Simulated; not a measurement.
Calculated electric field gradients for Ti₅Si₃ at a changed volume

The cell is a structure deposited in the COD, relaxed with PBE at fixed cell and then changed (volume scaled by 1.06, ions relaxed).

Space group P6_3/mcm (No. 193); a = 7.6114, c = 5.2632 Å, γ = 120.00°.

```
site  Wyckoff  site symmetry       x       y       z
 Ti1       4d            3.2  0.3333  0.6667  0.0000
 Ti5       6g            m2m  0.2543  0.0000  0.2500
  Si       6g            m2m  0.6099  0.0000  0.2500
```

One atom of each set is listed.

Method: Kohn–Sham DFT, PBE, plane waves and PAW, scalar-relativistic, 420 eV cutoff, Γ-centred 6×6×7 k-points, Fermi–Dirac smearing 0.05 eV.

V_zz is the principal component of the electric field gradient with the largest magnitude, η = (V_xx − V_yy)/V_zz and C_Q = eQV_zz/h. ν_Q = 3|C_Q|/[2I(2I − 1)].

⁴⁷Ti: I = 5/2, Q = 302.0 mb. Quadrupole moments are those of Pyykkö's year-2017 table.

Problem. What field gradients does the calculation give at each kind of site?

Solution. 

| site | atoms | first shell | C_Q (MHz) | η | ν_Q (MHz) |
| --- | --- | --- | --- | --- | --- |
| Ti1 | 4 | 8 Ti at 2.63–3.17 Å, 6 Si at 2.69 Å | -11.1 | 0.00 | 1.67 |
| Ti5 | 6 | 5 Si at 2.61–2.83 Å, 10 Ti at 3.17–3.35 Å | -27.1 | 0.19 | 4.06 |

An axis of threefold or higher order runs through Ti1, so V_zz lies along it and η is zero.

Si has no stable isotope with a ground-state quadrupole moment in the table, so these sites are left out.

With no gap above 0.1 eV, as in a metal, the gradients converge slowly in k; expect changes of a tenth or more on a denser mesh. At this changed cell the PBE pressure is -8 GPa.

The relaxation (4 steps) took 14 s of wall time (50 s of CPU time) and 1.3 GiB at its peak, on 4 threads of AMD EPYC 9R45 (Zen 5) (x86_64; 16 cores open to the job, memory cap 8.0 GiB, no GPU), a shared host with a load of 0.2 a core.
